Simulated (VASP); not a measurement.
**BeTe in VASP 6.6.1, single-point calculation**

INCAR

```
EDIFF = 1E-7
NSW = 0
NBANDS = 11
LWAVE = .FALSE.
NELM = 120
LREAL = .FALSE.
PREC = Accurate
LASPH = .TRUE.
IBRION = -1
ISIF = 2
GGA = PE
ENCUT = 520
LCHARG = .FALSE.
ADDGRID = .TRUE.
SIGMA = 0.02
ISMEAR = -1
```

KPOINTS

```
KPOINTS created by Atomic Simulation Environment
0
Gamma
3 3 3
0 0 0
```

POSCAR

```
Be Te
 1.0000000000000000
     0.0754299633000000    2.9040535855999998    2.9040535855999998
     2.9040535855999998    0.0754299633000000    2.9040535855999998
     2.9040535855999998    2.9040535855999998    0.0754299633000000
 Be  Te
   1   1
Cartesian
  0.0058777175483593  0.0058777175483593  0.0058777175483593
  1.4650065660766405  1.4650065660766405  1.4650065660766405
```

The recommended PBE PAW datasets give the neutral cell 8 valence electrons.

Command

```
mpirun -np 1 vasp_std
```

Problem. How does this run end, and what does it give?

Solution. It converged. Results: gap between bands v and c on the k mesh 2.23 eV; least direct gap on the k mesh 2.98 eV; pressure -0.3 GPa. Band v is the last that the valence electrons fill when counted band by band, and c is the next.

OSZICAR

```
N       E                     dE             d eps       ncg     rms          rms(c)
DAV:   1     0.203771314510E+02    0.20377E+02   -0.31406E+03   132   0.563E+02
DAV:   2    -0.611586299497E+01   -0.26493E+02   -0.24082E+02   171   0.874E+01
DAV:   3    -0.738742612282E+01   -0.12716E+01   -0.12686E+01   173   0.215E+01
DAV:   4    -0.740189247728E+01   -0.14466E-01   -0.14463E-01   150   0.247E+00
DAV:   5    -0.740219710090E+01   -0.30462E-03   -0.30462E-03   178   0.380E-01    0.360E+00
DAV:   6    -0.732266474933E+01    0.79532E-01   -0.73585E-02   144   0.113E+00    0.222E+00
DAV:   7    -0.729638286177E+01    0.26282E-01   -0.92662E-02   158   0.137E+00    0.380E-01
DAV:   8    -0.729789127791E+01   -0.15084E-02   -0.55633E-03   152   0.413E-01    0.947E-02
DAV:   9    -0.729822867471E+01   -0.33740E-03   -0.32183E-04   166   0.104E-01    0.329E-02
DAV:  10    -0.729830758700E+01   -0.78912E-04   -0.92654E-05   147   0.508E-02    0.153E-02
DAV:  11    -0.729831006108E+01   -0.24741E-05   -0.25520E-06   172   0.964E-03    0.887E-03
DAV:  12    -0.729831331935E+01   -0.32583E-05   -0.52567E-06   144   0.125E-02    0.187E-03
DAV:  13    -0.729831336359E+01   -0.44241E-07   -0.80813E-08   172   0.167E-03
   1 F= -.72983134E+01 E0= -.72983134E+01  d E =-.380777E-11
```

Standard output (part)

```
POSCAR found type information on POSCAR BeTe
 POSCAR found :  2 types and       2 ions
 LDA part: xc-table for (Slater+PW92), standard interpolation
 POSCAR, INCAR and KPOINTS ok, starting setup
 WAVECAR not read
 entering main loop
```

These settings aren't sound, so the numbers aren't properties of the crystal.

On sound settings PBE gives a gap of 1.97 eV on its mesh and a pressure of -1.7 GPa for the intended cell.

Time and hardware: the VASP run behind this (2 atoms in its input) took 16 s of wall time on one MPI rank of Intel Xeon Platinum 8488C. The host was shared with other jobs, which can slow a run.
